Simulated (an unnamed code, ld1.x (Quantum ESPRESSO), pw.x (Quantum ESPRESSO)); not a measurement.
# From atom to crystal: ultrasoft potential for Hg (Z = 80)

Hg, ultrasoft, made with ld1.x (Quantum ESPRESSO) 7.5 (LDA (PW92), scalar-relativistic). Core [Kr] 4d10 4f14, reference 5s2 5p6 5d10 6s2 6p0. Waves: 5s (bound): rcut 1.15, rcutus 1.45 bohr; 6s (bound): rcut 1.15, rcutus 1.45 bohr; 5p (bound): rcut 1.35, rcutus 1.85 bohr; 6p (bound, empty): rcut 1.35, rcutus 1.85 bohr; 5d (bound): rcut 1.90, rcutus 2.10 bohr; 5d channel at 0.5 Ry: rcut 1.90, rcutus 2.10 bohr. Local part: all-electron potential smoothed inside 1.45 bohr (lloc = -1). Core correction: Bessel-smoothed model core inside 1.50 bohr. Augmentation charge: PSQ, inside the norm-conserving radii.

Atomic tests: configuration tests: test run stopped at test 1 of 9 (negative rho); lowest eigenvalue of the overlap operator: -1.00 (d channel); it is negative, so in a basis up to 400 Ry S is not positive definite; density cutoff estimated by the generator: 262 Ry.

Crystal test: diamond Hg in pw.x 7.5, no spin, 8³ k-points, Fermi–Dirac smearing 0.01 Ry, cutoffs 40/420 Ry. The lattice is a test structure that the element need not adopt, and mesh and smearing are coarse.

pw.x input:

```
&control
  calculation='scf', prefix='x', pseudo_dir='./', outdir='./tmp', tstress=.true., disk_io='low'
/
&system
  ibrav=0, nat=2, ntyp=1, ecutwfc=40, ecutrho=420, nbnd=30,
  occupations='smearing', smearing='fd', degauss=0.01
/
&electrons
  conv_thr=1e-09, mixing_beta=0.4, electron_maxstep=70
/
ATOMIC_SPECIES
Hg 1.0 Hg.UPF
CELL_PARAMETERS angstrom
  0.00000000 3.21986343 3.21986343
  3.21986343 0.00000000 3.21986343
  3.21986343 3.21986343 0.00000000
ATOMIC_POSITIONS crystal
Hg 0.0000 0.0000 0.0000
Hg 0.2500 0.2500 0.2500
K_POINTS automatic
8 8 8 0 0 0
```

```bash
pw.x < Hg.scf.in > Hg.scf.out
```

Problem. How does the run end?

Solution. Failed (cdiaghg: S matrix not positive definite). The atomic test gives a lowest overlap eigenvalue of -1.00 in the d channel. The ghost test of this file was not conclusive. Its overlap operator is not positive definite. Atomic configuration tests: test run stopped at test 1 of 9 (negative rho). The log shows:

```
Message from routine setup:
     using ibrav=0 with symmetry is DISCOURAGED, use correct ibrav instead
     lattice parameter (alat)  =       8.6050  a.u.
     unit-cell volume          =     450.5458 (a.u.)^3
     number of electrons       =        40.00
     number of Kohn-Sham states=           30
     kinetic-energy cutoff     =      40.0000  Ry
     charge density cutoff     =     420.0000  Ry
     scf convergence threshold =      1.0E-09
     Exchange-correlation= PW
     number of k points=    29  Fermi-Dirac smearing, width (Ry)=  0.0100
     iteration #  1     ecut=    40.00 Ry     beta= 0.40
     Error in routine cdiaghg (72):
     S matrix not positive definite
```
